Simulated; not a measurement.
A crystal relaxed with r2SCAN in a plane-wave code has space group R-3m:H (No. 166) and a = 2.797 Å, c = 14.161 Å.

```json
{"atom": "Li", "site": "3a", "x": "0.0000", "y": "0.0000", "z": "0.0000"}
{"atom": "Al", "site": "3b", "x": "0.6667", "y": "0.3333", "z": "0.8333"}
{"atom": "Xx", "site": "6c", "x": "0.3333", "y": "0.6667", "z": "0.9051"}
```

The r2SCAN gap is indirect, 7.47 eV (Γ–S₀ (0.26 of the way from Γ) to Γ), below the direct gap of 7.60 eV at Γ. The HSE06 gap is indirect, 8.42 eV (Γ–S₀ (0.26 of the way from Γ) to Γ), below the direct gap of 8.53 eV at Γ. Meshes: r2SCAN 10×10×10, HSE06 8×8×8. r2SCAN's ε∞ is 3.0 along x and y, 2.8 along z.

Problem. Which element is Xx?
A. Se
B. O
C. S
D. Te

Solution. B. Xx is O: an ordered 4-atom cell of LiAlO₂ on the rocksalt lattice (R-3m). Li is surrounded by 6 O at 2.10 Å; Al is surrounded by 6 O at 1.91 Å; O is surrounded by 3 Al at 1.91 Å and 3 Li at 2.10 Å.

The calculation is spin-unpolarised, and the structure need not be a phase that has been made.

Where an edge lies off the special points, it is a point of the mesh or the k point where a search put PBE's edge or least direct gap, reused for the other functionals, whose own edges may lie a little apart.

Run times: 8 timed runs behind this (inputs of 4 atoms) took 3.4 s to 4 min of wall time each (median 38 s), on 2 threads of Arm Neoverse N1. Among them: PBE band structure, 4.2 s; r2SCAN single point, 9.4 s; PBE relaxation, 39 s; HSE06 single point, 4 min. The times give a sense of scale, and aren't a controlled comparison. The hosts were shared, so the times are rough. The program was a development build.
